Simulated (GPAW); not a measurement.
Crystal: CoO.

```
CELL_PARAMETERS angstrom
2.82845 0.00000 0.00000
-1.41423 2.44951 0.00000
0.00000 0.00000 2.72172
ATOMIC_POSITIONS crystal
Co 0.00000 0.00000 0.50000
O 0.66667 0.33333 0.00000
```

The cell was built by a generator and needn't be a form met in nature.

```yaml
Program: GPAW 26.7.0
Task: relaxation of cell and atoms
Functional: PBEsol
Potentials_or_basis: PAW data sets generated in the run's folder for this functional
Cutoff: 800 eV
Basis: pw
k_mesh: 8 × 8 × 7
Occupations: fermi-dirac, width 0.05 eV
Spin: collinear spin, ferromagnetic start
Starting_moments: "[2.0, 0.0] μB"
```

At the start: pressure -9.1 GPa; volume 9.43 Å³/atom.

Where does the relaxation end?

Over 7 steps the energy falls by 11.8 meV/atom and the volume is 9.02 Å³/atom (-4.4 %); space group P-6m2 (No. 187, to 0.05 Å); moment 3.00 μB per cell.

Step by step:
| step | energy change (eV) | largest force (eV/Å) | pressure (GPa) | volume (Å³) |
| --- | --- | --- | --- | --- |
| 1 | 0.0000 | 0.0000 | -9.07 | 18.86 |
| 2 | -0.0104 | 0.0000 | -6.89 | 18.64 |
| 3 | -0.0228 | 0.0000 | 0.43 | 18.01 |
| 4 | -0.0230 | 0.0000 | -0.02 | 18.04 |
| 5 | -0.0232 | 0.0000 | -0.38 | 18.06 |
| 6 | -0.0235 | 0.0000 | -0.55 | 18.06 |
| 7 | -0.0236 | 0.0000 | -0.30 | 18.03 |

Final structure:
```
Co O
1.0
     2.77734    0.00000    0.00000
    -1.38867    2.40525    0.00000
     0.00000    0.00000    2.69952
Co O
1 1
Direct
  0.00000 0.00000 0.50000
  0.66667 0.33333 0.00000
```

Caveat: each step starts from the last one's moments, so a moment once lost doesn't come back; the real-space grid changes only in steps as the cell moves; a cell with one magnetic atom can't hold antiferromagnetic order, which such compounds often take.

Timing: the PBEsol cell relaxation behind this (2 atoms in its input) took 2.2 min on one thread of Arm Neoverse V2. The host was shared with other jobs, which can slow a run.
